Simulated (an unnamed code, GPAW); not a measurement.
## Screening of a field by honeycomb AsSb bilayer, like faces together

Wanted: the out-of-plane polarisability of honeycomb AsSb bilayer, like faces together.

Main program and level: GPAW 26.7.0 and the unnamed code; unnamed-code plane waves; layer without images along its normal, relaxation of atoms and in-plane cell, with D3(BJ) dispersion; PAW set soft_1, in the first sound run; inputs show where later runs differ.

**1. The starting structure**

The cell holds 4 atoms: 2 Sb and 2 As. Cell: a = 3.860 Å, b = 3.860 Å, c = 22.040 Å, α = 90.0°, β = 90.0°, γ = 120.0°. Regions: layer 1: honeycomb AsSb, 2 atoms (1 Sb and 1 As); layer 2: honeycomb AsSb, 2 atoms (1 Sb and 1 As). Vacuum lies along c.

**2. Relaxation**

The atoms are relaxed first, since the surface dipole, and with it the work function, follows the positions of the outer layers.

input.yaml

```yaml
crystal:
  lattice:
    - [3.86, 0.0, 0.0]
    - [-1.93, 3.3428580586, 0.0]
    - [0.0, 0.0, 22.0400000016]
  atoms:
    - { symbol: Sb, position: [0.6666666667, 0.3333333333, 0.3629764065] }
    - { symbol: As, position: [0.3333333333, 0.6666666667, 0.4319419237] }
    - { symbol: Sb, position: [0.0, 0.0, 0.6370235935] }
    - { symbol: As, position: [0.6666666667, 0.3333333333, 0.5680580763] }
  periodic: [true, true, false]
kpoints:
  mp_grid: { grid: [9, 9, 1] }
hamiltonian:
  xc: pbe
  dispersion: d3bj
  pseudopotentials: { kind: paw, paw: { folder: soft_1 } }
scf:
  occupations: { method: fermi_dirac, width: 0.05 }
relax:
  f_tol: 0.01
  max_steps: 90
  cell: {}
```

Launch:

```
$ dft run input.yaml --threads 4 --pin off --max-ram 8192MiB --backend cpu --events-out ev --progress --plain --runs-dir out
```

Numbers of over 12 decimals in the logs are rounded to 6 here.

The log of the run:

```text
Warning: crystal.periodic: the lattice vector that does not repeat stood 0.000° off the slab's normal, 22.040 Å along it as the deck builds it. The run solves the slab on a vector along the normal, 35.880 Å long, with every atom where it was (on the deck's vector they left 16.00 Å outside them, and the widest stretch free of ions among them is 3.00 Å). A fractional position that the run reports is one of the run's ce [...]
crystal.periodic: the lattice vector that does not repeat stood 0.000° off the slab's normal, 22.040 Å along it as the deck builds it. The run solves the slab on a vector along the normal, 35.880 Å long, with every atom where it was (on the deck's vector they left 16.00 Å outside them, and the widest stretch free of ions among them is 3.00 Å). A fractional position that the run reports is one of the run's cell, which [...]
Engine: dft, aarch64-unknown-linux-gnu
Pseudopotentials: kind: paw
Pseudopotential: Sb, paw, valence charge 15, recommended cutoff 420 eV (normal), soft_1/Sb.paw
Pseudopotential: As, paw, valence charge 15, recommended cutoff 420 eV (normal), soft_1/As.paw
Functional definition: PBE
  parameter kappa = 0.804
  parameter beta = 0.066725
  exchange = pbe_x(kappa = kappa, mu = beta*pi^2/3)
  correlation = pbe_c(beta = beta)
Crystal: 4 atoms, lattice volume = 462.975 Å³
Basis set: ecut = 420 eV, 9095 PW (Γ), exchange–correlation on 54×54×480 points (8 copies of the dense FFT grid, shifted against one another)
Bands: 36, of which v1, the nominal top of the filled ones, is band 30 counted from 1 (29 counted from 0)
Symmetry: 6 space group operations
Space group: P3m1 (ITA 156), of the structure as read, at distance tolerance 7.7e-5 Å
k-points: 12 of 81 (time reversal used)
Non-local potential: Sb, projectors of the file, l = 0: 2, l = 1: 2, l = 2: 2, l = 3: 1
Non-local potential: As, projectors of the file, l = 0: 2, l = 1: 2, l = 2: 3, l = 3: 1
PAW form: soft (Blöchl's): semilocal exchange-correlation on the pseudo side does not see the compensation charge
PAW one-centre angular grid: Sb, 590 points (default); XC on 64 Gauss nodes
PAW one-centre angular grid: As, 590 points (default); XC on 64 Gauss nodes
Initial density: superposition of atomic densities (neutral atoms: chi_scale 0, normalization atom)
Initial wavefunctions: pseudopotential atomic-orbital guess
Functional: x = pbe(κ = 0.804, μ = 0.219515), c = pbe(β = 0.066725)
iter 1 solved again at ethr=2.57e-3 eV; its pass at ethr=3.10e-3 eV (dr2=1.54e0 eV) is discarded
SCF iter   1: F=—  HF=-22682.640880 eV  |F-HF|=—  |Δ(HF+E_count)|=         —  Δρ=1.22e-2  dr2=1.57e0  ethr=2.57e-3  ⟨swp⟩=1.2  Hψ=3041  notcnv=0
preconditioner: auto → Resta (q_TF=auto, 1.941 Å⁻¹)  ε∞=1.9  [insulator: Δε(μ)=0.769 eV  Ē_g=8.077 eV  σ=0.050 eV  W_gap=1.00  n_scr=52 (ndim 8)  ℏωp=7.7 eV  f_vac=0.711  D(μ)=0.00/eV (n_scr^D=0)  ε∞_Penn≈1.9  vacuum switching on, ρ_ref=4.7e-3 e/Å³]
SCF iter   2: F=—  HF=-22682.699244 eV  |F-HF|=—  |Δ(HF+E_count)|=   5.84e-2  Δρ=8.69e-3  dr2=2.29e0  ethr=2.57e-3  ⟨swp⟩=4.6  Hψ=786  notcnv=0
SCF iter   3: F=—  HF=-22682.460425 eV  |F-HF|=—  |Δ(HF+E_count)|=   2.39e-1  Δρ=5.35e-3  dr2=1.81e-1  ethr=2.57e-3  ⟨swp⟩=3.7  Hψ=712  notcnv=0  defer=9
SCF iter   4: F=—  HF=-22682.440780 eV  |F-HF|=—  |Δ(HF+E_count)|=   1.96e-2  Δρ=1.08e-3  dr2=1.89e-2  ethr=3.01e-4  ⟨swp⟩=4.0  Hψ=705  notcnv=0  defer=11
SCF iter   5: F=—  HF=-22682.441277 eV  |F-HF|=—  |Δ(HF+E_count)|=   4.97e-4  Δρ=6.38e-4  dr2=1.80e-2  ethr=3.16e-5  ⟨swp⟩=3.2  Hψ=702  notcnv=0  defer=10
SCF iter   6: F=—  HF=-22682.440272 eV  |F-HF|=—  |Δ(HF+E_count)|=   1.00e-3  Δρ=3.37e-4  dr2=2.92e-3  ethr=2.99e-5  ⟨swp⟩=1.9  Hψ=479  notcnv=0  defer=10
SCF iter   7: F=—  HF=-22682.440190 eV  |F-HF|=—  |Δ(HF+E_count)|=   8.21e-5  Δρ=1.06e-4  dr2=1.69e-4  ethr=4.87e-6  ⟨swp⟩=2.1  Hψ=534  notcnv=0  defer=10
SCF iter   8: F=—  HF=-22682.440219 eV  |F-HF|=—  |Δ(HF+E_count)|=   2.86e-5  Δρ=2.63e-5  dr2=1.41e-5  ethr=2.82e-7  ⟨swp⟩=2.2  Hψ=549  notcnv=0  defer=10
SCF iter   9: F=—  HF=-22682.440254 eV  |F-HF|=—  |Δ(HF+E_count)|=   3.52e-5  Δρ=4.93e-6  dr2=2.23e-7  ethr=2.35e-8  ⟨swp⟩=2.4  Hψ=598  notcnv=0  defer=10
SCF iter  10: F=-22682.440254 eV  HF=-22682.440254 eV  |F-HF|=8.16e-9  |Δ(HF+E_count)|=   1.40e-7  Δρ=2.06e-6  dr2=2.10e-8  ethr=1.67e-10  ⟨swp⟩=7.0  Hψ=2087  notcnv=0
SCF 1 converged in 10 iterations: F = -22682.440254 eV  dr2 = 2.10e-8
  greatest PAW one-centre occupation: 0.999 electrons in one spin orbital (limit 2), on the As atom at site 3 (counted from 0), in its partial waves of l = 2
relax step   1: F+E_penalty+E_count = -22682.44025416 eV  Δ(F+E_penalty+E_count) = +0.000e0 eV  max|allowed force component| = 1.759e-1 eV/Å  Δτ_max = 0.0000 Å  P = -0.860 N/m  Ω = 462.975 Å³  fix = [c, alpha, beta]  reactions: c +0.000 N/m  (10 SCF iters, dr2 threshold 1.00e-7 eV, accepted)
Crystal: 4 atoms, lattice volume = 457.967 Å³
Basis set: ecut = 420 eV, 8903 PW (Γ), exchange–correlation on 54×54×480 points (8 copies of the dense FFT grid, shifted against one another)
Initial density: handed on by an earlier stage of this run
Initial wavefunctions: those handed on with the density
iter 1 solved again at ethr=1.18e-4 eV; its pass at ethr=3.10e-3 eV (dr2=7.06e-2 eV) is discarded
SCF iter   1: F=—  HF=-22682.483833 eV  |F-HF|=—  |Δ(HF+E_count)|=         —  Δρ=5.36e-3  dr2=7.10e-2  ethr=1.18e-4  ⟨swp⟩=2.4  Hψ=2884  notcnv=0
preconditioner: auto → Resta (q_TF=auto, 1.944 Å⁻¹)  ε∞=1.9  [insulator: Δε(μ)=0.449 eV  Ē_g=8.139 eV  σ=0.050 eV  W_gap=0.98  n_scr=52 (ndim 8)  ℏωp=7.8 eV  f_vac=0.728  D(μ)=0.07/eV (n_scr^D=0)  ε∞_Penn≈1.9  vacuum switching on, ρ_ref=4.8e-3 e/Å³]
SCF iter   2: F=—  HF=-22682.487209 eV  |F-HF|=—  |Δ(HF+E_count)|=   3.38e-3  Δρ=2.71e-3  dr2=3.84e-2  ethr=1.18e-4  ⟨swp⟩=3.0  Hψ=633  notcnv=0
preconditioner: auto → LDOS  [insulator: Δε(μ)=0.430 eV  Ē_g=8.130 eV  σ=0.050 eV  W_gap=0.97  n_scr=52 (ndim 8)  ℏωp=7.8 eV  f_vac=0.728  D(μ)=0.08/eV (n_scr^D=2)  ε∞_Penn≈1.9  β→1.0]
SCF iter   3: F=—  HF=-22682.505353 eV  |F-HF|=—  |Δ(HF+E_count)|=   1.81e-2  Δρ=1.93e-3  dr2=1.57e-1  ethr=6.40e-5  ⟨swp⟩=4.1  Hψ=935  notcnv=0  recentre
SCF iter   4: F=—  HF=-22682.487467 eV  |F-HF|=—  |Δ(HF+E_count)|=   1.79e-2  Δρ=4.73e-4  dr2=4.55e-4  ethr=6.40e-5  ⟨swp⟩=3.2  Hψ=654  notcnv=0
SCF iter   5: F=—  HF=-22682.487900 eV  |F-HF|=—  |Δ(HF+E_count)|=   4.32e-4  Δρ=1.54e-4  dr2=2.25e-4  ethr=7.59e-7  ⟨swp⟩=3.2  Hψ=838  notcnv=0
SCF iter   6: F=—  HF=-22682.487900 eV  |F-HF|=—  |Δ(HF+E_count)|=   5.56e-7  Δρ=7.03e-5  dr2=3.60e-5  ethr=3.75e-7  ⟨swp⟩=2.1  Hψ=640  notcnv=0
[...]
Crystal: 4 atoms, lattice volume = 457.746 Å³
iter 1 solved again at ethr=1.05e-4 eV; its pass at ethr=3.10e-3 eV (dr2=6.27e-2 eV) is discarded
SCF iter   1: F=—  HF=-22682.472856 eV  |F-HF|=—  |Δ(HF+E_count)|=         —  Δρ=5.21e-3  dr2=6.35e-2  ethr=1.05e-4  ⟨swp⟩=2.5  Hψ=2528  notcnv=0
preconditioner: auto → LDOS  [insulator: Δε(μ)=0.252 eV  Ē_g=8.195 eV  σ=0.050 eV  W_gap=0.85  n_scr=52 (ndim 8)  ℏωp=7.8 eV  f_vac=0.737  D(μ)=0.42/eV (n_scr^D=4)  ε∞_Penn≈1.9  β→1.0]
SCF iter   2: F=—  HF=-22682.485545 eV  |F-HF|=—  |Δ(HF+E_count)|=   1.27e-2  Δρ=1.23e-3  dr2=5.20e-2  ethr=1.05e-4  ⟨swp⟩=4.6  Hψ=1039  notcnv=0
SCF iter   3: F=—  HF=-22682.484814 eV  |F-HF|=—  |Δ(HF+E_count)|=   7.31e-4  Δρ=1.14e-3  dr2=5.34e-2  ethr=8.67e-5  ⟨swp⟩=3.7  Hψ=670  notcnv=0
SCF iter   4: F=—  HF=-22682.479576 eV  |F-HF|=—  |Δ(HF+E_count)|=   5.24e-3  Δρ=3.59e-4  dr2=5.53e-3  ethr=8.67e-5  ⟨swp⟩=2.1  Hψ=563  notcnv=0
SCF iter   5: F=—  HF=-22682.478777 eV  |F-HF|=—  |Δ(HF+E_count)|=   7.99e-4  Δρ=1.48e-4  dr2=1.01e-3  ethr=9.21e-6  ⟨swp⟩=2.1  Hψ=546  notcnv=0
SCF iter   6: F=—  HF=-22682.478671 eV  |F-HF|=—  |Δ(HF+E_count)|=   1.06e-4  Δρ=3.66e-5  dr2=3.97e-5  ethr=1.69e-6  ⟨swp⟩=2.2  Hψ=593  notcnv=0
SCF iter   7: F=—  HF=-22682.478695 eV  |F-HF|=—  |Δ(HF+E_count)|=   2.36e-5  Δρ=1.21e-5  dr2=1.51e-6  ethr=6.61e-8  ⟨swp⟩=2.3  Hψ=573  notcnv=0
SCF iter   8: F=-22682.478695 eV  HF=-22682.478695 eV  |F-HF|=1.76e-7  |Δ(HF+E_count)|=   1.68e-7  Δρ=3.15e-6  dr2=2.13e-7  ethr=6.67e-10  ⟨swp⟩=7.2  Hψ=2055  notcnv=0
SCF 3 converged in 8 iterations: F = -22682.478695 eV  dr2 = 2.13e-7
relax step   3: F+E_penalty+E_count = -22682.47869465 eV  Δ(F+E_penalty+E_count) = +9.201e-3 eV  max|allowed force component| = 2.678e-1 eV/Å  Δτ_max = 0.1941 Å  P = +0.601 N/m  Ω = 457.746 Å³  energy of the carried Pulay correction = +1.581e-4 eV  fix = [c, alpha, beta]  (8 SCF iters, dr2 threshold 4.00e-7 eV, rejected (line search))
[...]
relax step   4: F+E_penalty+E_count = -22682.49698719 eV  Δ(F+E_penalty+E_count) = -9.091e-3 eV  max|allowed force component| = 7.122e-2 eV/Å  Δτ_max = 0.0615 Å  P = +0.156 N/m  Ω = 459.226 Å³  energy of the carried Pulay correction = +1.131e-4 eV  fix = [c, alpha, beta]  reactions: c +0.000 N/m  (11 SCF iters, accepted)
[...]
relax step   5: F+E_penalty+E_count = -22682.49851580 eV  Δ(F+E_penalty+E_count) = -1.529e-3 eV  max|allowed force component| = 2.941e-2 eV/Å  Δτ_max = 0.0647 Å  P = +0.048 N/m  Ω = 462.787 Å³  energy of the carried Pulay correction = +5.670e-6 eV  fix = [c, alpha, beta]  reactions: c +0.000 N/m  (7 SCF iters, dr2 threshold 3.17e-7 eV, accepted)
[...]
relax step   6: F+E_penalty+E_count = -22682.49917738 eV  Δ(F+E_penalty+E_count) = -6.616e-4 eV  max|allowed force component| = 2.136e-3 eV/Å  Δτ_max = 0.0209 Å  P = +0.012 N/m  Ω = 462.311 Å³  energy of the carried Pulay correction = +1.997e-5 eV  fix = [c, alpha, beta]  reactions: c +0.000 N/m  (7 SCF iters, dr2 threshold 5.41e-8 eV, accepted)
Initial wavefunctions: pseudopotential atomic-orbital guess (no wavefunctions were taken with the density)
iter 1 solved again at ethr=6.64e-7 eV; its pass at ethr=3.10e-3 eV (dr2=3.98e-4 eV) is discarded
SCF iter   1: F=—  HF=-22682.499127 eV  |F-HF|=—  |Δ(HF+E_count)|=         —  Δρ=1.70e-6  dr2=1.47e-8  ethr=6.64e-7  ⟨swp⟩=5.8  Hψ=4190  notcnv=0
eigensolver tolerance schedule: the retry pair's looser diagonalisation over-reported the residual by 27015.43 of it (diagonalisation noise at an unbounded share of the residual, at the tolerance the schedule requests for it); recorded, not acted on — ethr = c·dr2/N_el stays at c = 1.0e-1
preconditioner: auto → LDOS  [insulator: Δε(μ)=0.337 eV  Ē_g=8.121 eV  σ=0.050 eV  W_gap=0.93  n_scr=52 (ndim 8)  ℏωp=7.7 eV  f_vac=0.731  D(μ)=0.19/eV (n_scr^D=2)  ε∞_Penn≈1.9  β→1.0]
SCF iter   2: F=—  HF=-22682.499159 eV  |F-HF|=—  |Δ(HF+E_count)|=   3.28e-5  Δρ=1.88e-6  dr2=5.95e-8  ethr=2.46e-11  ⟨swp⟩=5.3  Hψ=1427  notcnv=0
SCF iter   3: F=—  HF=-22682.499159 eV  |F-HF|=—  |Δ(HF+E_count)|=   8.20e-9  Δρ=6.85e-7  dr2=3.77e-9  ethr=2.46e-11  ⟨swp⟩=2.4  Hψ=717  notcnv=0
SCF iter   4: F=—  HF=-22682.499159 eV  |F-HF|=—  |Δ(HF+E_count)|=  2.18e-11  Δρ=3.38e-7  dr2=4.38e-9  ethr=6.29e-12  ⟨swp⟩=2.9  Hψ=597  notcnv=0
SCF iter   5: F=—  HF=-22682.499159 eV  |F-HF|=—  |Δ(HF+E_count)|=  2.69e-10  Δρ=1.77e-7  dr2=7.26e-10  ethr=6.29e-12  ⟨swp⟩=2.4  Hψ=512  notcnv=0
SCF iter   6: F=—  HF=-22682.499159 eV  |F-HF|=—  |Δ(HF+E_count)|=  2.91e-11  Δρ=9.04e-8  dr2=2.66e-10  ethr=1.21e-12  ⟨swp⟩=2.8  Hψ=603  notcnv=0
SCF iter   7: F=-22682.499159 eV  HF=-22682.499159 eV  |F-HF|=2.00e-10  |Δ(HF+E_count)|=  8.37e-11  Δρ=1.59e-8  dr2=1.11e-11  ethr=1.00e-12  ⟨swp⟩=9.0  Hψ=2879  notcnv=0
SCF 7 converged in 7 iterations: F = -22682.499159 eV  dr2 = 1.11e-11
relax step   7: F+E_penalty+E_count = -22682.49915947 eV  Δ(F+E_penalty+E_count) = +1.791e-5 eV  max|allowed force component| = 2.149e-3 eV/Å  Δτ_max = 0.0000 Å  P = +0.012 N/m  Ω = 462.311 Å³  fix = [c, alpha, beta]  reactions: c +0.000 N/m  stress off target by 1.24e-2 N/m on what of the cell is left free  SCF on the basis re-selected at this cell (its energy is not comparable with the rows above)  (7 SCF iters)
basis re-selected at this cell: Δ(F+E_penalty+E_count) = +1.791e-5 eV, ΔP = +0.000 N/m vs the last step (what re-selecting the basis moved, of the pressure what is left beyond the Pulay correction that the steps carried, after the strain that the cell walked since its last selection, with what the two solves' SCF thresholds leave and, on support functions, any second-order correction that the steps lacked; it is no m [...]
SCF converged after 7 iterations
Free energy (F): -22682.499159 eV
Harris-Foulkes:  -22682.499159 eV  (|F-HF|=2.00e-10)
Internal energy: -22682.496911 eV  (E = F + TS)
E sigma→0 (E₀):  -22682.498035 eV
Entropy (-TS):   -0.002249 eV (-0.562 meV/atom)
Fermi energy:    -4.079321 eV
--- Per-component energies (eV) ---
  E_band       = -1663.936314
  E_kinetic    = 517.615996
  E_local      = -170787.924453  (includes V_loc(G=0)·N_el)
  E_nonlocal   = -6.688344
  E_hartree    = 84938.950815
  E_xc         = -337.061620
  E_vxc        = -326.858335  (∫ρ·V_xc dr)
  E_paw        = -13113.654089  (= ΣΔE_a)
  E_vpaw       = -937.982308  (= ΣTr[D̂ρ^β])
  E_aug_tail   = 0.000263  (compensation charges beyond the density's cutoff)
  E_ewald      = 76107.527869
  E_disp       = -1.263349  (pairwise vdW)
  E_smearing   = -0.002249  (= −TS)
  E_closure    = 0.000000  (closes the sum)
  Σ components = -22682.499159   (vs F -22682.499159, Δ=0.00e0)
--- Forces (eV/Å), atoms counted from 1 ---
  atom   1  Sb     0.00000000    -0.00000000    -0.00214908
  atom   2  As     0.00000000     0.00000000    -0.00014340
  atom   3  Sb    -0.00000000    -0.00000000     0.00133689
  atom   4  As     0.00000000     0.00000000     0.00095551
  max |Σ_I F_I| component: 8.96e-8 eV/Å
--- 2D stress c σ (N/m, compression-positive) ---
        0.012358      -0.000000      -0.000000
       -0.000000       0.012358      -0.000000
       -0.000000      -0.000000       0.000000
  P = ½ c Tr σ = 0.0124 N/m
--- Relaxed structure (6 steps of the walk, 5 accepted, 1 SCFs on fresh bases) ---
  F+E_penalty+E_count = -22682.49915947 eV   max|allowed force component| = 2.149e-3 eV/Å   (the final SCF, on the basis selected at the relaxed cell)
  cell:  # Å, volume = 462.3112 Å³
    - [3.857231, 0, 0]
    - [-1.928616, 3.340460, 0]
    - [0, 0, 35.880000]
  atoms:
    - { symbol: Sb, position: [0.666667, 0.333333, 0.230624] }
    - { symbol: As, position: [0.333333, 0.666667, 0.272828] }
    - { symbol: Sb, position: [1.7347234758152502e-17, -9.251858538489117e-17, 0.383580] }
    - { symbol: As, position: [0.666667, 0.333333, 0.341508] }
```

Run time: 29 s. Hardware: 4 threads of Arm Neoverse V2, shared host; peak memory 0.87 GiB; 97 s of CPU time.

Step by step:

```csv
step,energy less that of the first step (eV),largest force component (eV/Å),volume (Å³)
1,0.0000,0.1759,462.98
2,-0.0476,0.2088,457.97
3,-0.0384,0.2678,457.75
4,-0.0567,0.0712,459.23
5,-0.0583,0.0294,462.79
6,-0.0589,0.0021,462.31
7*,-0.0589,0.0021,462.31
```

Relaxation steps marked * repeat the geometry before them on a plane-wave basis chosen anew for their cell, so energy and pressure can jump there. Relaxation step 3 was tried and not accepted.

Forces are held to the 6 operations that the run works with; a distortion that breaks them can't arise in this run.

```csv
cell as run,before,after,change
a (Å),3.860,3.857,-0.1 %
b (Å),3.860,3.857,-0.1 %
```

The atoms that moved most (Å, along periodic axes as changes of fractional coordinates times the final cell, across vacuum about the mean position):

```csv
atom,dx,dy,dz,length
Sb3,0.000,0.000,-0.277,0.277
Sb1,0.000,0.000,0.275,0.275
As2,0.000,0.000,0.269,0.269
As4,0.000,0.000,-0.267,0.267
```

The relaxed structure:

```cif
data_structure
_symmetry_space_group_name_H-M 'P 1'
_symmetry_Int_Tables_number 1
_cell_length_a 3.8572
_cell_length_b 3.8572
_cell_length_c 35.8800
_cell_angle_alpha 90.000
_cell_angle_beta 90.000
_cell_angle_gamma 120.000
_cell_volume 462.31
loop_
_atom_site_label
_atom_site_type_symbol
_atom_site_fract_x
_atom_site_fract_y
_atom_site_fract_z
_atom_site_occupancy
Sb1 Sb 0.66667 0.33333 0.23062 1
As2 As 0.33333 0.66667 0.27283 1
Sb3 Sb 0.00000 0.00000 0.38358 1
As4 As 0.66667 0.33333 0.34151 1
```

This step gave:

```
free energy         : -22682.4992 eV
smearing term TS    : 0.002249 eV
gap by band count   : 0.3367 eV
symmetry operations : 6
```

The relaxation lowered the energy of the cell by 0.0589 eV.

(Continued in part 2 of 2.)

[Logs are printed without paths, hosts, clocks, repeated set-up lines and the standing remarks that a program may print on its own settings, such as how far it seeks lower states.]

[Hosts, paths, dates, database ids (printed as entryN), source tags and the programs' standing remarks are cut or masked in the printed files.]
